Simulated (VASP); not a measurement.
# Al2GaN3 (Cmc2_1) in VASP: notebook

One crystal, Al2GaN3, is run at these levels: PBE; tasks: equation of state.

All numbers are computed with VASP 6.6.1; they aren't measurements. Logs are shortened: lines on timing, memory, paths and dates and some standing lists are left out, and cuts for length are marked.

### Step 1. The crystal as given

It takes space group Cmc2_1 (No. 36, orthorhombic). The conventional cell has a = 9.470 Å, b = 5.465 Å, c = 5.102 Å, α = 90.00°, β = 90.00°, γ = 90.00°. Around Al (site symmetry 1) lie 4 N at 1.90 to 1.91 Å. Around Ga (site symmetry m) lie 4 N at 1.97 to 1.98 Å. Around N (site symmetry 1) lie 3 Al at 1.90 to 1.91 Å and 1 Ga at 1.97 Å. Around N (site symmetry m) lie 2 Al at 1.90 Å and 2 Ga at 1.97 to 1.98 Å.

The cell was built by a generator and needn't be a form met in nature.

### Step 2. Equation of state, PBE, 11.00 Å³/atom

The input, INCAR:

```
ALGO = Normal
EDIFF = 1E-6
EDIFFG = -0.02
ENCUT = 520
GGA = PE
IBRION = 2
ISIF = 4
ISMEAR = 0
KPAR = 4
LASPH = True
LCHARG = False
LREAL = False
LWAVE = False
NELM = 100
NSW = 30
PREC = Accurate
SIGMA = 0.03
```

The input, KPOINTS:

```
k-points
0
Gamma
  6 6 6
```

The input, POSCAR:

```
Al2GaN3
1.0
    4.7350300000     -2.7324000000      0.0000000000
    4.7350300000      2.7324000000      0.0000000000
    0.0000000000      0.0000000000      5.1019400000
Al Ga N
4 2 6
Direct
    0.8334810000      0.5022990000      0.0003630000
    0.4977010000      0.1665190000      0.0003630000
    0.5022990000      0.8334810000      0.5003630000
    0.1665190000      0.4977010000      0.5003630000
    0.1690180000      0.8309820000      0.0007250000
    0.8309820000      0.1690180000      0.5007250000
    0.1666850000      0.4906090000      0.8749670000
    0.5093910000      0.8333150000      0.8749670000
    0.8242200000      0.1757800000      0.8887560000
    0.1757800000      0.8242200000      0.3887560000
    0.4906090000      0.1666850000      0.3749670000
    0.8333150000      0.5093910000      0.3749670000
```

Potentials or basis: VASP PAW PBE potentials, release 64 (Al, Ga_d, N).

The run is started by

```
$ cat potpaw_PBE.64/Al/POTCAR potpaw_PBE.64/Ga_d/POTCAR potpaw_PBE.64/N/POTCAR > POTCAR
$ mpirun -np 4 vasp_std > vasp.out
```

OUTCAR:

```text
EDIFF = 1E-6
   EDIFFG = -0.02
   ENCUT = 520
   GGA = PE
   IBRION = 2
   ISIF = 4
   ISMEAR = 0
   LASPH = True
   LREAL = False
   NELM = 100
   NSW = 30
   PREC = Accurate

 ion  position               nearest neighbor table
   1  0.833  0.502  0.000-   9 1.90   8 1.90   7 1.90  12 1.91   4 3.13   4 3.13   3 3.13   3 3.13
                             6 3.14   6 3.14   2 3.14   2 3.14   2 3.18
   2  0.498  0.167  0.000-   9 1.90   7 1.90   8 1.90  11 1.91   3 3.13   3 3.13   4 3.13   4 3.13
                             6 3.14   6 3.14   1 3.14   1 3.14   1 3.18
   3  0.502  0.833  0.500-  10 1.90  12 1.90  11 1.90   8 1.91   2 3.13   2 3.13   1 3.13   1 3.13
                             5 3.14   5 3.14   4 3.14   4 3.14   4 3.18
   4  0.167  0.498  0.500-  10 1.90  11 1.90  12 1.90   7 1.91   1 3.13   1 3.13   2 3.13   2 3.13
                             5 3.14   5 3.14   3 3.14   3 3.14   3 3.18
   5  0.169  0.831  0.001-   9 1.97   8 1.97   7 1.97  10 1.98   3 3.14   4 3.14   3 3.14   4 3.14

   6  0.831  0.169  0.501-  10 1.97  11 1.97  12 1.97   9 1.98   1 3.14   2 3.14   1 3.14   2 3.14

   7  0.167  0.491  0.875-   2 1.90   1 1.90   4 1.91   5 1.97
   8  0.509  0.833  0.875-   1 1.90   2 1.90   3 1.91   5 1.97
   9  0.824  0.176  0.889-   1 1.90   2 1.90   5 1.97   6 1.98
  10  0.176  0.824  0.389-   3 1.90   4 1.90   6 1.97   5 1.98
  11  0.491  0.167  0.375-   4 1.90   3 1.90   2 1.91   6 1.97
  12  0.833  0.509  0.375-   3 1.90   4 1.90   1 1.91   6 1.97

  LATTYP: Found a base centered orthorhombic cell.
 ALAT       =     5.4648000000
 B/A-ratio  =     1.7329197775
 C/A-ratio  =     0.9336004977

  Lattice vectors:

 A1 = (  -4.7350300000,  -2.7324000000,   0.0000000000)
 A2 = (   4.7350300000,  -2.7324000000,   0.0000000000)
 A3 = (   0.0000000000,   0.0000000000,   5.1019400000)

Analysis of symmetry for initial positions (statically):
=====================================================================
 Subroutine PRICEL returns:
 Original cell was already a primitive cell.

 Routine SETGRP: Setting up the symmetry group for a
 base centered orthorhombic supercell.

 Subroutine GETGRP returns: Found  4 space group operations
 (whereof  2 operations were pure point group operations)
 out of a pool of  8 trial point group operations.

The static configuration has the point symmetry C_1h.
 The point group associated with its full space group is C_2v.

Analysis of symmetry for dynamics (positions and initial velocities):
=====================================================================
 Subroutine PRICEL returns:
 Original cell was already a primitive cell.

 Routine SETGRP: Setting up the symmetry group for a
 base centered orthorhombic supercell.

 Subroutine GETGRP returns: Found  4 space group operations
 (whereof  2 operations were pure point group operations)
 out of a pool of  8 trial point group operations.

The dynamic configuration has the point symmetry C_1h.
 The point group associated with its full space group is C_2v.

 Subroutine INISYM returns: Found  4 space group operations
 (whereof  2 operations are pure point group operations),
 and found     1 'primitive' translations

----------------------------------------------------------------------------------------

                                     Primitive cell

  volume of cell :     132.0178

  direct lattice vectors                    reciprocal lattice vectors
     4.735030000 -2.732400000  0.000000000     0.105595952 -0.182989313  0.000000000
     4.735030000  2.732400000  0.000000000     0.105595952  0.182989313  0.000000000
     0.000000000  0.000000000  5.101940000     0.000000000  0.000000000  0.196003873

  length of vectors
     5.466856397  5.466856397  5.101940000     0.211271375  0.211271375  0.196003873

  position of ions in fractional coordinates (direct lattice)
     0.833481000  0.502299000  0.000363000
     0.497701000  0.166519000  0.000363000
     0.502299000  0.833481000  0.500363000
     0.166519000  0.497701000  0.500363000
     0.169018000  0.830982000  0.000725000
     0.830982000  0.169018000  0.500725000
     0.166685000  0.490609000  0.874967000
     0.509391000  0.833315000  0.874967000
     0.824220000  0.175780000  0.888756000
     0.175780000  0.824220000  0.388756000
     0.490609000  0.166685000  0.374967000
     0.833315000  0.509391000  0.374967000
[... 29 lines left out ...]
     0.000000000  0.000000000  0.032667312     0.000000000  0.000000000  0.166666667

  Length of vectors
     0.035211896  0.035211896  0.032667312

  Shift w.r.t. Gamma in fractional coordinates (k-lattice)
     0.000000000  0.000000000  0.000000000

 Subroutine IBZKPT returns following result:
 ===========================================

 Found     52 irreducible k-points:

 Following reciprocal coordinates:
            Coordinates               Weight
  0.000000  0.000000  0.000000      1.000000
  0.166667  0.000000  0.000000      4.000000
  0.333333 -0.000000  0.000000      4.000000
  0.500000  0.000000  0.000000      2.000000
  0.166667  0.166667  0.000000      2.000000
  0.333333  0.166667  0.000000      4.000000
[... 16 lines left out ...]
  0.333333  0.333333  0.166667      4.000000
  0.500000  0.333333  0.166667      8.000000
 [... further k-points ...]
   k-points           NKPTS =     52   k-points in BZ     NKDIM =     52   number of bands    NBANDS=     41
   number of dos      NEDOS =    301   number of ions     NIONS =     12
   total plane-waves  NPLWV =  70560
   dimension x,y,z NGX =    42 NGY =   42 NGZ =   40
   dimension x,y,z NGXF=    84 NGYF=   84 NGZF=   80
   ions per type =               4   2   6
   NGX,Y,Z   is equivalent  to a cutoff of  12.77, 12.77, 13.03 a.u.
   NGXF,Y,Z  is equivalent  to a cutoff of  25.54, 25.54, 26.07 a.u.
 SYSTEM =  unknown system
   PREC   = accura    normal or accurate (medium, high low for compatibility)
   ISTART =      0    job   : 0-new  1-cont  2-samecut
   ICHARG =      2    charge: 1-file 2-atom 10-const
   ISPIN  =      1    spin polarized calculation?
   LNONCOLLINEAR =      F non collinear calculations
   LSORBIT =      F    spin-orbit coupling
   LASPH  =      T    aspherical Exc in radial PAW
   ENCUT  =  520.0 eV  38.22 Ry    6.18 a.u.  10.16 10.16  9.49*2*pi/ulx,y,z
   NELM   =    100;   NELMIN=  2; NELMDL= -5     # of ELM steps
   EDIFF  = 0.1E-05   stopping-criterion for ELM
   LREAL  =      F    real-space projection
   EDIFFG = -.2E-01   stopping-criterion for IOM
   NSW    =     30    number of steps for IOM
   IBRION =      2    ionic relax: 0-MD 1-quasi-New 2-CG
   NFREE  =      1    steps in history (QN), initial steepest desc. (CG)
   ISIF   =      4    stress and relaxation
   ISYM   =      2    0-nonsym 1-usesym 2-fastsym
   POTIM  = 0.5000    time-step for ionic-motion
   TEBEG  =    0.0;   TEEND  =   0.0 temperature during run
   PSTRESS=    0.0 pullay stress
   NELECT =      68.0000    total number of electrons
   NUPDOWN=      -1.0000    fix difference up-down
   EMIN   =  10.00;   EMAX   =-10.00  energy-range for DOS
   EFERMI =   0.00;   METHOD = LEGACY
   ISMEAR =     0;   SIGMA  =   0.03  broadening in eV -4-tet -1-fermi 0-gaus
   EFERMI_NEDOS =   21; number of points for ismear=-14 and -15
   IALGO  =     38    algorithm
   IMIX   =      4    mixing-type and parameters
     AMIX     =   0.40;   BMIX     =  1.00
     AMIX_MAG =   1.60;   BMIX_MAG =  1.00
  volume/ion in A,a.u.               =      11.00        74.24
  Fermi-wavevector in a.u.,A,eV,Ry     =   1.312302  2.479891 23.431079  1.722136
  Thomas-Fermi vector in A             =   2.442703
   LORBIT       =      0    0 simple, 1 ext, 2 COOP (PROOUT), +10 PAW based schemes
   GGA     = PE    functional components
   LHFCALC =     F    Hartree Fock is set to
   AEXX    =    0.0000 exact exchange contribution
   IVDW    =     0    specifies the selected vdW correction
   LEPSILON=     F    determine dielectric tensor
   LRPA    =     F    only Hartree local field effects (RPA)
 conjugate gradient relaxation of ions
 non-spin polarized calculation
 Gauss-broadening in eV      SIGMA  =   0.03
  energy-cutoff  :      520.00
  volume of cell :      132.02
 maximum number of plane-waves:      3588
 NGX is ok and might be reduce to    42
   NGX = 21   NGY = 21   NGZ = 19

 number of electron      68.0000023 magnetization

 Free energy of the ion-electron system (eV)
  ---------------------------------------------------
  ext. energy  EPLUGINS =         0.00000000
  ---------------------------------------------------
  free energy    TOTEN  =       -83.85930534 eV

  energy without entropy =      -83.85930534  energy(sigma->0) =      -83.85930534

 E-fermi :   5.7008     XC(G=0): -11.0827

 val. band max:        5.5590009024   @ k =   0.0000   0.0000   0.0000
 cond. band min:       8.8057810638   @ k =   0.0000   0.0000   0.0000
 fundamental gap:      3.2467801615
 Fermi energy:         5.7008378802

 k-point     1 :       0.0000    0.0000    0.0000
  band No.  band energies     occupation
      1      -9.6642      2.00000
      2      -8.5694      2.00000
      3      -8.3129      2.00000
      4      -8.0980      2.00000
      5      -8.0895      2.00000
      6      -8.0070      2.00000
[... 1045 lines left out ...]
     40      12.5256      0.00000
     41      13.0340      0.00000

 [... further k-points ...]

------------------------ aborting loop because EDIFF is reached ----------------------------------------

  FORCE on cell =-STRESS in cart. coord.  units (eV):
  Direction    XX          YY          ZZ          XY          YZ          ZX
  --------------------------------------------------------------------------------------
  -------------------------------------------------------------------------------------
  Total       -0.0022751      0.0011981     -0.0021741      0.0000000      0.0000000      0.0000000
  in kB       -0.0276109      0.0145408     -0.0263848      0.0000000      0.0000000      0.0000000
  external PRESSURE =      -0.0131517 kB  Pullay stress =       0.0000000 kB

 VOLUME and BASIS-vectors are now :
 -----------------------------------------------------------------------------
  energy-cutoff  :      520.00
  volume of cell :      132.02
      direct lattice vectors                 reciprocal lattice vectors
     4.735030000 -2.732400000  0.000000000     0.105595952 -0.182989313  0.000000000
     4.735030000  2.732400000  0.000000000     0.105595952  0.182989313  0.000000000
     0.000000000  0.000000000  5.101940000     0.000000000  0.000000000  0.196003873

 POSITION                                       TOTAL-FORCE (eV/Angst)
 -----------------------------------------------------------------------------------
      6.32496     -0.90492      0.00185         0.000910     -0.001015     -0.001220
      3.14510     -0.90492      0.00185        -0.000910     -0.001015     -0.001220
      6.32496      0.90492      2.55282         0.000910      0.001015     -0.001220
      3.14510      0.90492      2.55282        -0.000910      0.001015     -0.001220
      4.73503      1.80875      0.00370         0.000000     -0.004129      0.002653
      4.73503     -1.80875      2.55467         0.000000      0.004129      0.002653
      3.11231      0.88509      4.46403        -0.000960     -0.002241     -0.000772
      6.35775      0.88509      4.46403         0.000960     -0.002241     -0.000772
      4.73503     -1.77180      4.53438         0.000000     -0.001562      0.001332
      4.73503      1.77180      1.98341         0.000000      0.001562      0.001332
      3.11231     -0.88509      1.91306        -0.000960      0.002241     -0.000772
      6.35775     -0.88509      1.91306         0.000960      0.002241     -0.000772
 -----------------------------------------------------------------------------------
    total drift:                                0.000000     -0.000000      0.000374

  FREE ENERGIE OF THE ION-ELECTRON SYSTEM (eV)
  ---------------------------------------------------
  free  energy   TOTEN  =       -83.8593053406 eV

  energy  without entropy=      -83.8593053406  energy(sigma->0) =      -83.85930534

 reached required accuracy - stopping structural energy minimisation
```

Run time: 76 s. Hardware: 4 MPI ranks of Intel Xeon Platinum 8559C (Emerald Rapids), shared host; peak memory 0.41 GiB.

Results:

```
Free energy            : -83.8593 eV
Pressure               : 0.0 GPa
Largest force          : 0.005 eV/Å
Band gap on the k mesh : 3.25 eV, direct
```

### Step 3. Equation of state, PBE, 10.67 Å³/atom (volume scaled by 0.97)

INCAR is that of step 2.

KPOINTS is that of step 2.

Edit POSCAR of step 2 so:

```diff
@@ -2,5 +2,5 @@
 1.0
-    4.7350300000     -2.7324000000      0.0000000000
-    4.7350300000      2.7324000000      0.0000000000
-    0.0000000000      0.0000000000      5.1019400000
+    4.6871981439     -2.7047981129      0.0000000000
+    4.6871981439      2.7047981129      0.0000000000
+    0.0000000000      0.0000000000      5.0504017289
 Al Ga N
```

Potentials or basis: VASP PAW PBE potentials, release 64 (Al, Ga_d, N).

The run is started by

```
$ cat potpaw_PBE.64/Al/POTCAR potpaw_PBE.64/Ga_d/POTCAR potpaw_PBE.64/N/POTCAR > POTCAR
$ mpirun -np 4 vasp_std > vasp.out
```

Wall time 62 s (4 MPI ranks of Intel Xeon Platinum 8559C (Emerald Rapids), shared host); peak memory 0.38 GiB.

Results (log left out):

```
Free energy            : -83.7843 eV
Pressure               : 6.1 GPa
Largest force          : 0.016 eV/Å
Band gap on the k mesh : 3.49 eV, direct
```

### Step 4. Equation of state, PBE, 11.33 Å³/atom (volume scaled by 1.03)

INCAR is that of step 3.

KPOINTS is that of step 3.

Edit POSCAR of step 3 so:

```diff
@@ -2,5 +2,5 @@
 1.0
-    4.6871981439     -2.7047981129      0.0000000000
-    4.6871981439      2.7047981129      0.0000000000
-    0.0000000000      0.0000000000      5.0504017289
+    4.7819145343     -2.7594552249      0.0000000000
+    4.7819145343      2.7594552249      0.0000000000
+    0.0000000000      0.0000000000      5.1524575428
 Al Ga N
```

The run is started by

```
$ cat potpaw_PBE.64/Al/POTCAR potpaw_PBE.64/Ga_d/POTCAR potpaw_PBE.64/N/POTCAR > POTCAR
$ mpirun -np 4 vasp_std > vasp.out
```

It took 74 s on 4 MPI ranks of Intel Xeon Platinum 8559C (Emerald Rapids), shared host; peak memory 0.4 GiB.

It converged, with:

* Free energy: -83.7956 eV
* Pressure: -5.2 GPa
* Largest force: 0.017 eV/Å
* Band gap on the k mesh: 3.02 eV, direct

### Step 5. Equation of state, PBE, 10.34 Å³/atom (volume scaled by 0.94)

INCAR is that of step 4.

KPOINTS is that of step 4.

Edit POSCAR of step 4 so:

```diff
@@ -2,5 +2,5 @@
 1.0
-    4.7819145343     -2.7594552249      0.0000000000
-    4.7819145343      2.7594552249      0.0000000000
-    0.0000000000      0.0000000000      5.1524575428
+    4.6383696124     -2.6766210835      0.0000000000
+    4.6383696124      2.6766210835      0.0000000000
+    0.0000000000      0.0000000000      4.9977895515
 Al Ga N
```

The run is started by

```
$ cat potpaw_PBE.64/Al/POTCAR potpaw_PBE.64/Ga_d/POTCAR potpaw_PBE.64/N/POTCAR > POTCAR
$ mpirun -np 4 vasp_std > vasp.out
```

It took 2.1 min on 4 MPI ranks of Intel Xeon Platinum 8559C (Emerald Rapids), shared host; peak memory 0.39 GiB.

Results (log left out):

- Free energy: -83.5477 eV
- Pressure: 13.1 GPa
- Largest force: 0.010 eV/Å
- Band gap on the k mesh: 3.73 eV, direct

### Step 6. Equation of state, PBE, 11.66 Å³/atom (volume scaled by 1.06)

INCAR is that of step 5.

KPOINTS is that of step 5.

Edit POSCAR of step 5 so:

```diff
@@ -2,5 +2,5 @@
 1.0
-    4.6383696124     -2.6766210835      0.0000000000
-    4.6383696124      2.6766210835      0.0000000000
-    0.0000000000      0.0000000000      4.9977895515
+    4.8278973026     -2.7859900760      0.0000000000
+    4.8278973026      2.7859900760      0.0000000000
+    0.0000000000      0.0000000000      5.2020034432
 Al Ga N
```

Potentials or basis: VASP PAW PBE potentials, release 64 (Al, Ga_d, N).

The run is started by

```
$ cat potpaw_PBE.64/Al/POTCAR potpaw_PBE.64/Ga_d/POTCAR potpaw_PBE.64/N/POTCAR > POTCAR
$ mpirun -np 4 vasp_std > vasp.out
```

Run time: 1.7 min. Hardware: 4 MPI ranks of Intel Xeon Platinum 8559C (Emerald Rapids), shared host; peak memory 0.42 GiB.

The run converged. Its results:

```yaml
Free_energy: -83.6130 eV
Pressure: -9.7 GPa
Largest_force: 0.012 eV/Å
Band_gap_on_the_k_mesh: 2.80 eV, direct
```

### Step 7. Equation of state, PBE, 10.01 Å³/atom (volume scaled by 0.91)

INCAR is that of step 6.

KPOINTS is that of step 6.

Edit POSCAR of step 6 so:

```diff
@@ -2,5 +2,5 @@
 1.0
-    4.8278973026     -2.7859900760      0.0000000000
-    4.8278973026      2.7859900760      0.0000000000
-    0.0000000000      0.0000000000      5.2020034432
+    4.5884908046     -2.6478379808      0.0000000000
+    4.5884908046      2.6478379808      0.0000000000
+    0.0000000000      0.0000000000      4.9440457136
 Al Ga N
```

The run is started by

```
$ cat potpaw_PBE.64/Al/POTCAR potpaw_PBE.64/Ga_d/POTCAR potpaw_PBE.64/N/POTCAR > POTCAR
$ mpirun -np 4 vasp_std > vasp.out
```

Wall time 2.2 min (4 MPI ranks of Intel Xeon Platinum 8559C (Emerald Rapids), shared host); peak memory 0.38 GiB.

It converged, with:

| Item | Value |
| --- | --- |
| Free energy | -83.1227 eV |
| Pressure | 21.3 GPa |
| Largest force | 0.018 eV/Å |
| Band gap on the k mesh | 3.99 eV, direct |

### Step 8. Equation of state, PBE, 11.99 Å³/atom (volume scaled by 1.09)

INCAR is that of step 7.

KPOINTS is that of step 7.

Edit POSCAR of step 7 so:

```diff
@@ -2,5 +2,5 @@
 1.0
-    4.5884908046     -2.6478379808      0.0000000000
-    4.5884908046      2.6478379808      0.0000000000
-    0.0000000000      0.0000000000      4.9440457136
+    4.8730204535     -2.8120288757      0.0000000000
+    4.8730204535      2.8120288757      0.0000000000
+    0.0000000000      0.0000000000      5.2506231159
 Al Ga N
```

The run is started by

```
$ cat potpaw_PBE.64/Al/POTCAR potpaw_PBE.64/Ga_d/POTCAR potpaw_PBE.64/N/POTCAR > POTCAR
$ mpirun -np 4 vasp_std > vasp.out
```

It took 1.7 min on 4 MPI ranks of Intel Xeon Platinum 8559C (Emerald Rapids), shared host; peak memory 0.42 GiB.

It converged, with:

```yaml
Free_energy: -83.3283 eV
Pressure: -13.4 GPa
Largest_force: 0.016 eV/Å
Band_gap_on_the_k_mesh: 2.59 eV, direct
```
